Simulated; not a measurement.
All numbers below come from DFT PBE, scalar-relativistic, plane waves, PAW. Settings of the last relaxation (12-atom cell): 420 eV, 8×8×2 k points, Gaussian smearing of 0.02 eV, no spin polarisation.

The zero of energy is the elements' standard structures at the same level; no fitted shifts are applied.

Q: Suggest a trial structure for a tetragonal semiconductor made of Be, Te and Zn, with a gap near 1.9 eV, a formation energy near −0.37 eV/atom and about 24 Å³ per atom, in a cell of 12 atoms. Its symmetry should be P-4m2 (No. 115).

A: Be₅ZnTe₆, space group P-4m2 (No. 115). Be on a site of symmetry 2mm has 4 Te at 2.46–2.47 Å; around Be on a second site of symmetry 2mm lie 4 Te at 2.47 Å; Zn has 4 Te at 2.63 Å; around Te on its first site lie 2 Be at 2.46 Å and 2 Zn at 2.63 Å; 3 more sites not described.

```xyz
12
Lattice="4.0571 0.0000 0.0000 0.0000 4.0571 0.0000 0.0000 0.0000 17.3245" Properties=species:S:1:pos:R:3 pbc="T T T"
Be    0.0000    0.0000   14.2711
Be    0.0000    0.0000    3.0533
Be    2.0286    2.0286    5.8600
Be    0.0000    0.0000    8.6622
Be    2.0286    2.0286   11.4644
Zn    2.0286    2.0286    0.0000
Te    2.0286    0.0000    1.6693
Te    0.0000    2.0286    4.4582
Te    2.0286    0.0000    7.2613
Te    0.0000    2.0286   10.0632
Te    2.0286    0.0000   12.8663
Te    0.0000    2.0286   15.6552
```

| Property | Result |
| --- | --- |
| Volume per atom | 23.76 Å³ |
| Density | 5.10 g/cm³ |
| Formation energy | −0.366 eV/atom |
| Gap on the 8×8×2 mesh of the 12-atom cell | 1.93 eV |

The cell was found from a structure generator's guess, not taken from experiment. The answer needn't be unique; the calculation gave this one.

These runs have no spin–orbit coupling, which can matter for Te. Kohn–Sham gaps at this level usually fall short of measured ones. The missing spin–orbit coupling can work the other way here. The reference form of Te is held partly by dispersion forces, which this level lacks. Symmetry constrained the relaxation, so the result can be a saddle point.

Wall-clock times with 12 atoms in the input, where recorded: PBE single point, 2.8 s; PBE cell relaxation, 38 s. They ran on 4 threads of Arm Neoverse V2. Launch command: `dft run input.yaml --threads 4 --pin off --max-ram 8192MiB --backend cpu --events-out ev --progress --plain --runs-dir out`. This isn't a like-for-like benchmark. The hosts were shared, so the times are rough. The program was a development build.
